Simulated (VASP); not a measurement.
Input of a VASP 6.6.1 run:

File INCAR:

```
SYSTEM = PtS
PREC = Accurate
ENCUT = 520
EDIFF = 1E-6
ISMEAR = -1
SIGMA = 0.03
LREAL = .FALSE.
LASPH = .TRUE.
NELM = 100
ALGO = Normal
ISIF = 2
LWAVE = .FALSE.
LCHARG = .FALSE.
GGA = PE
NBANDS = 15
```

KPOINTS

```
regular mesh
0
G
  12 12 12
  0 0 0
```

Contents of POSCAR:

```
PtS
1.0
    0.0000000000      2.7480337749      2.7074224384
    2.7480337749      0.0000000000      2.7074224384
    2.7480337749      2.7480337749      0.0000000000
Pt S
1 1
Direct
    0.0000000000      0.0000000000      0.0000000000
    0.2500000000      0.2500000000      0.2500000000
```

Potentials or basis: VASP PAW PBE potentials, release 64 (Pt, S).

Launch:

```bash
$ cat potpaw_PBE.64/Pt/POTCAR potpaw_PBE.64/S/POTCAR > POTCAR
$ mpirun -np 1 vasp_std > vasp.out
```

(1) What does it give for the pressure?

(2) Predict the band gap on the k mesh.

## Answers

(1) -3.3 GPa.

(2) none (metal or under the smearing width).

Timing: the PBE single point behind this (2 atoms in its input) took 47 s on one MPI rank of Intel Xeon 6975P-C (Granite Rapids). The host was shared with other jobs.
